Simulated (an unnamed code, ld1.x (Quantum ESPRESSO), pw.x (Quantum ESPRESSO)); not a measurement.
**Equation-of-state test of one ultrasoft potential (K (Z = 19))**

K, ultrasoft, made with ld1.x (Quantum ESPRESSO) 7.5 (PBEsol, scalar-relativistic). Core [Ne], reference 3s2 3p6 3d1 4s0 4p0. Waves: 3s (bound): rcut 1.70, rcutus 1.95 bohr; 4s (bound, empty): rcut 1.70, rcutus 1.95 bohr; 3p (bound): rcut 2.00, rcutus 2.45 bohr; 4p (bound, empty): rcut 2.00, rcutus 2.45 bohr; 3d (bound): rcut 3.15, rcutus 4.40 bohr; 3d channel at 1.05 Ry: rcut 3.15, rcutus 4.40 bohr. Local part: all-electron potential smoothed inside 3.55 bohr (lloc = -1). Core correction: Bessel-smoothed model core, default radius (core density twice the valence density). Augmentation charge: PSQ, inside the norm-conserving radii.

Crystal test: sc K in pw.x 7.5, no spin, 8³ k-points, Fermi–Dirac smearing 0.01 Ry, cutoffs 40/320 Ry. The lattice is a test structure that the element need not adopt, and mesh and smearing are coarse.

pw.x input:

```
&control
  calculation='scf', prefix='x', pseudo_dir='./', outdir='./tmp', tstress=.true., disk_io='none'
/
&system
  ibrav=0, nat=1, ntyp=1, ecutwfc=40, ecutrho=320, nbnd=12,
  occupations='smearing', smearing='fd', degauss=0.01
/
&electrons
  conv_thr=1e-09, mixing_beta=0.4, electron_maxstep=70
/
ATOMIC_SPECIES
K 1.0 K.UPF
CELL_PARAMETERS angstrom
  4.23725362 0.00000000 0.00000000
  0.00000000 4.23725362 0.00000000
  0.00000000 0.00000000 4.23725362
ATOMIC_POSITIONS crystal
K 0.0000 0.0000 0.0000
K_POINTS automatic
8 8 8 0 0 0
```

```bash
pw.x < K.scf.in > K.scf.out
```

Task: How does the run end?

Result: Failed (c_bands: too many bands are not converged). The largest radius (4.40 bohr) exceeds half the bond length (4.00 bohr), so the spheres overlap, which is one possible source of error among others. Atomic configuration tests: test run stopped at test 4 of 7 (negative rho). The log shows:

```
     Exchange-correlation= PBESOL
     number of k points=    35  Fermi-Dirac smearing, width (Ry)=  0.0100
     iteration #  1     ecut=    40.00 Ry     beta= 0.40
     total energy              =     -74.11633674 Ry
     estimated scf accuracy    <       0.08679776 Ry
     iteration #  2     ecut=    40.00 Ry     beta= 0.40
     total energy              =     -74.10614358 Ry
     estimated scf accuracy    <       0.02280040 Ry
     iteration #  3     ecut=    40.00 Ry     beta= 0.40
     total energy              =     -74.11695406 Ry
     estimated scf accuracy    <       0.00033020 Ry
     iteration #  4     ecut=    40.00 Ry     beta= 0.40
     c_bands:  4 eigenvalues not converged
     c_bands:  5 eigenvalues not converged
     c_bands:  4 eigenvalues not converged
     c_bands:  4 eigenvalues not converged
     [... 16 repeated lines left out ...]
     total energy              =     -74.12633158 Ry
     estimated scf accuracy    <       0.00007538 Ry
     iteration #  5     ecut=    40.00 Ry     beta= 0.40
     [... 21 repeated lines left out ...]
     total energy              =     -74.12672640 Ry
     estimated scf accuracy    <       0.00000554 Ry
     iteration #  6     ecut=    40.00 Ry     beta= 0.40
     [... 27 repeated lines left out ...]
     total energy              =     -74.12682803 Ry
     estimated scf accuracy    <       0.00000178 Ry
     iteration #  7     ecut=    40.00 Ry     beta= 0.40
     [... 19 repeated lines left out ...]
     total energy              =     -74.12684689 Ry
     estimated scf accuracy    <       0.00000403 Ry
     iteration #  8     ecut=    40.00 Ry     beta= 0.40
     [... 5 repeated lines left out ...]
     total energy              =     -74.12685250 Ry
     estimated scf accuracy    <          4.8E-09 Ry
     iteration #  9     ecut=    40.00 Ry     beta= 0.40
     [... 4 repeated lines left out ...]
     Error in routine c_bands (1):
     too many bands are not converged
```
